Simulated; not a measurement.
**LaRu2: La on a Ru site + Ru on a La site**

Level of theory: PBE, no spin polarisation, scalar-relativistic; plane waves to 420 eV (PAW set soft_2), k-mesh 3×3×3.

The relaxed host crystal (no gap at this level of theory):

```
La Ru
1.0
     0.00000    3.85552    3.85552
     3.85552    0.00000    3.85552
     3.85552    3.85552    0.00000
La Ru
2 4
Direct
  0.75000 0.75000 0.75000
  0.50000 0.50000 0.50000
  0.12500 0.12500 0.12500
  0.62500 0.12500 0.12500
  0.12500 0.62500 0.12500
  0.12500 0.12500 0.62500
```

Supercell of 24 atoms, rows of the matrix [[-1,1,-1],[-1,1,1],[1,1,-1]] times the cell vectors; La on a Ru site at (0.125, 0.125, 0.125); Ru on a La site at (0.750, 0.750, -1.250) in fractions of the cell above. Atoms are relaxed at the host's cell, from a start shaken by 0.03 Å near the defect.

Distances from the La atom (Å), by shell of the perfect crystal:

| shell | perfect crystal | relaxed, charge 0 |
| --- | --- | --- |
| 6 Ru | 2.73 | 2.77 (2.59 to 2.95) |
| 6 La | 3.20 | 3.43 (3.38 to 3.49) |

```tsv
charge	gap of the cell on the mesh (eV)
0	0.00
```

No formation energy is given, since most atoms moved, so the host may distort by itself.

Caveats: most atoms moved far, the host may distort by itself; small supercell, so energies and levels can be off by tenths of an eV; one random start near the defect, so other minima are possible.

Wall times, where recorded: PBE single point (24 atoms), 7.9 s; PBE cell relaxation (6 atoms), 12 s; PBE relaxation (24 atoms), 11 min. They ran on 8 threads of Intel Xeon Platinum 8259CL (Skylake/Cascade Lake). Each time covers all that its run computed. The machines were shared with other jobs. The program was a development build.
